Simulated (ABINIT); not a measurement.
# AgAu (Fm-3m) in ABINIT: equation of state

Aim: energy against volume of AgAu in PBE, for its equilibrium volume and stiffness.

Everything below comes from runs of ABINIT 10.8.3 (patched build). Logs are shortened: lines on timing, memory, paths and dates and some standing lists are left out, and cuts for length are marked. The log counts tension as positive stress, the text compression.

## 1. Starting point

Symmetry: Fm-3m, No. 225, cubic system. Conventional cell: a = 5.168 Å, b = 5.168 Å, c = 5.168 Å, α = 90.00°, β = 90.00°, γ = 90.00°. Ag (site symmetry m-3m) is surrounded by 6 Au at 2.58 Å. Au (site symmetry m-3m) is surrounded by 6 Ag at 2.58 Å.

The cell was built by a generator and needn't be a form met in nature.

## 2. Equation of state, PBE

run.abi reads:

```
ndtset 7
getwfk -1
scalecart1 3*0.9795861087
scalecart2 3*0.9864848297
scalecart3 3*0.9932883884
scalecart4 3*1.0000000000
scalecart5 3*1.0066227096
scalecart6 3*1.0131594038
scalecart7 3*1.0196128224

pp_dirpath "./"
pseudos "Ag.GGA_PBE-JTH.xml, Au.GGA_PBE-JTH.xml"

acell 6.9050831822 6.9050831822 6.9050831822
rprim
     0.0000000000     0.7071067812     0.7071067812
     0.7071067812     0.0000000000     0.7071067812
     0.7071067812     0.7071067812     0.0000000000
ntypat 2
znucl 47 79
natom 2
typat 1 2
xred
     0.5000000000     0.5000000000     0.5000000000
     0.0000000000     0.0000000000     0.0000000000

ecut 544.227725 eV
pawecutdg 40.0
pawxcdev 0
pawovlp 30

kptopt 1
ngkpt 9 9 9
nshiftk 1
shiftk 0.0 0.0 0.0

ixc 11

nband 15
occopt 3
tsmear 0.00183747

nstep 100
tolvrs 1.0e-9

iomode 3
prtwf 1
prtden 0
prteig 0
prtebands 0
```

Potentials or basis: JTH PAW PBE v2.0.

The run is started by

```console
$ abinit run.abi > log 2>&1
```

run.abo:

```text
.Version 10.8.3 of ABINIT
 DATASET    1 : space group Fm -3 m (#225); Bravais cF (face-center cubic)
================================================================================
 Values of the parameters that define the memory need for DATASET  1.
     intxc =       0    ionmov =       0      iscf =      17    lmnmax =      18
     lnmax =       6     mgfft =      30  mpssoang =       3    mqgrid =    3001
     natom =       2  nloc_mem =       2    nspden =       1   nspinor =       1
    nsppol =       1      nsym =      48    n1xccc =       1    ntypat =       2
    occopt =       3   xclevel =       2
       mpw =         954          nfft =       27000          nkpt =          35
 PAW method is used; the additional fine FFT grid is defined by:
   mgfftf=        40    nfftf =     64000
================================================================================
================================================================================
[... 71 lines left out ...]
 DATASET    7 : space group Fm -3 m (#225); Bravais cF (face-center cubic)
================================================================================
 Values of the parameters that define the memory need for DATASET  7.
     intxc =       0    ionmov =       0      iscf =      17    lmnmax =      18
     lnmax =       6     mgfft =      30  mpssoang =       3    mqgrid =    3001
     natom =       2  nloc_mem =       2    nspden =       1   nspinor =       1
    nsppol =       1      nsym =      48    n1xccc =       1    ntypat =       2
    occopt =       3   xclevel =       2
       mpw =        1065          nfft =       27000          nkpt =          35
 PAW method is used; the additional fine FFT grid is defined by:
   mgfftf=        45    nfftf =     91125
================================================================================
================================================================================

--------------------------------------------------------------------------------
------------- Echo of variables that govern the present computation ------------
--------------------------------------------------------------------------------
 -outvars: echo values of preprocessed input variables --------
            acell      6.9050831822E+00  6.9050831822E+00  6.9050831822E+00 Bohr
              amu      1.07868200E+02  1.96966540E+02
             ecut      2.00000000E+01 Hartree
           getwfk          -1
              ixc          11
           jdtset        1    2    3    4    5    6    7
         kptrlatt        9    0    0      0    9    0      0    0    9
          kptrlen1     6.08771121E+01
          kptrlen2     6.13058383E+01
          kptrlen3     6.17286505E+01
          kptrlen4     6.21457486E+01
          kptrlen5     6.25573219E+01
          kptrlen6     6.29635496E+01
          kptrlen7     6.33646022E+01
            natom           2
            nband          15
           ndtset           7
            ngfft          30      30      30
          ngfftdg1         40      40      40
          ngfftdg2         40      40      40
[... 120 lines left out ...]
  Such a large boxcut is a waste : you could raise ecut
  e.g. ecut=   24.321661 Hartrees makes boxcut=2

 Fine grid specifications (used for densities):

 getcut: wavevector=  0.0000  0.0000  0.0000  ngfft=  40  40  40
         ecut(hartree)=     40.000   => boxcut(ratio)=   2.07708

--- Pseudopotential description ------------------------------------------------
- pspini: atom type   1  psp file is ./Ag.GGA_PBE-JTH.xml
 Pseudopotential format is: paw10
 basis_size (lnmax)=  6 (lmn_size= 18), orbitals=   0   0   1   1   2   2
 Spheres core radius: rc_sph= 2.51516130
 Shapefunction is BESSEL type: shapef(r,l)=aa(1,l)*jl(q(1,l)*r)+aa(2,l)*jl(q(2,l)*r)
 Radius for shape functions =  2.20290272
 Compensation charge density is not taken into account in XC energy/potential

- pspini: atom type   2  psp file is ./Au.GGA_PBE-JTH.xml
 Pseudopotential format is: paw10
 basis_size (lnmax)=  6 (lmn_size= 18), orbitals=   0   0   1   1   2   2
 Spheres core radius: rc_sph= 2.50869560
 Shapefunction is SIN type: shapef(r)=[sin(pi*r/rshp)/(pi*r/rshp)]**2
 Radius for shape functions =  2.26305713
 Compensation charge density is not taken into account in XC energy/potential

   1.66408006E+03                                ecore*ucvol(ha*bohr**3)
--------------------------------------------------------------------------------

[... 1337 lines left out ...]
-Cartesian components of stress tensor (GPa)         [Pressure=  1.5955E+01 GPa]
- sigma(1 1)= -1.59547510E+01  sigma(3 2)=  0.00000000E+00
- sigma(2 2)= -1.59547510E+01  sigma(3 1)=  0.00000000E+00
- sigma(3 3)= -1.59547510E+01  sigma(2 1)=  0.00000000E+00

== END DATASET(S) ==============================================================
================================================================================

 -outvars: echo values of variables after computation  --------
            acell      6.9050831822E+00  6.9050831822E+00  6.9050831822E+00 Bohr
           etotal1    -7.2324507937E+01
           etotal2    -7.2330897486E+01
           etotal3    -7.2336397850E+01
           etotal4    -7.2341105892E+01
           etotal5    -7.2345103389E+01
           etotal6    -7.2348473640E+01
           etotal7    -7.2351278851E+01
            fcart1    -0.0000000000E+00 -0.0000000000E+00 -0.0000000000E+00
                      -0.0000000000E+00 -0.0000000000E+00 -0.0000000000E+00
            fcart2    -0.0000000000E+00 -0.0000000000E+00 -0.0000000000E+00
                      -0.0000000000E+00 -0.0000000000E+00 -0.0000000000E+00
            fcart3    -0.0000000000E+00 -0.0000000000E+00 -0.0000000000E+00
                      -0.0000000000E+00 -0.0000000000E+00 -0.0000000000E+00
            fcart4    -0.0000000000E+00 -0.0000000000E+00 -0.0000000000E+00
                      -0.0000000000E+00 -0.0000000000E+00 -0.0000000000E+00
            fcart5    -0.0000000000E+00 -0.0000000000E+00 -0.0000000000E+00
                      -0.0000000000E+00 -0.0000000000E+00 -0.0000000000E+00
[... 38 lines left out ...]
                       0.0000000000E+00  0.0000000000E+00  0.0000000000E+00
           xangst1     2.5310321829E+00  2.5310321829E+00  2.5310321829E+00
                       0.0000000000E+00  0.0000000000E+00  0.0000000000E+00
           xangst2     2.5488569404E+00  2.5488569404E+00  2.5488569404E+00
                       0.0000000000E+00  0.0000000000E+00  0.0000000000E+00
           xangst3     2.5664358198E+00  2.5664358198E+00  2.5664358198E+00
                       0.0000000000E+00  0.0000000000E+00  0.0000000000E+00
           xangst4     2.5837771283E+00  2.5837771283E+00  2.5837771283E+00
                       0.0000000000E+00  0.0000000000E+00  0.0000000000E+00
           xangst5     2.6008887339E+00  2.6008887339E+00  2.6008887339E+00
                       0.0000000000E+00  0.0000000000E+00  0.0000000000E+00
           xangst6     2.6177780949E+00  2.6177780949E+00  2.6177780949E+00
                       0.0000000000E+00  0.0000000000E+00  0.0000000000E+00
           xangst7     2.6344522902E+00  2.6344522902E+00  2.6344522902E+00
                       0.0000000000E+00  0.0000000000E+00  0.0000000000E+00
             xred      5.0000000000E-01  5.0000000000E-01  5.0000000000E-01
                       0.0000000000E+00  0.0000000000E+00  0.0000000000E+00
 Calculation completed.
```

It took 4.7 min on 1 thread of Arm Neoverse V1, shared host; peak memory 0.17 GiB.

Results:

- Equilibrium volume: outside the volumes run

Energy against volume, from the lowest point:
```
volume (Å³/atom)  energy (meV/atom)
          16.214             364.24
          16.559             277.30
          16.904             202.47
          17.249             138.41
          17.594              84.02
          17.939              38.17
          18.284               0.00
```

Caveat: the atomic spheres overlap. Spin-orbit coupling is left out, which matters for the levels of Au.
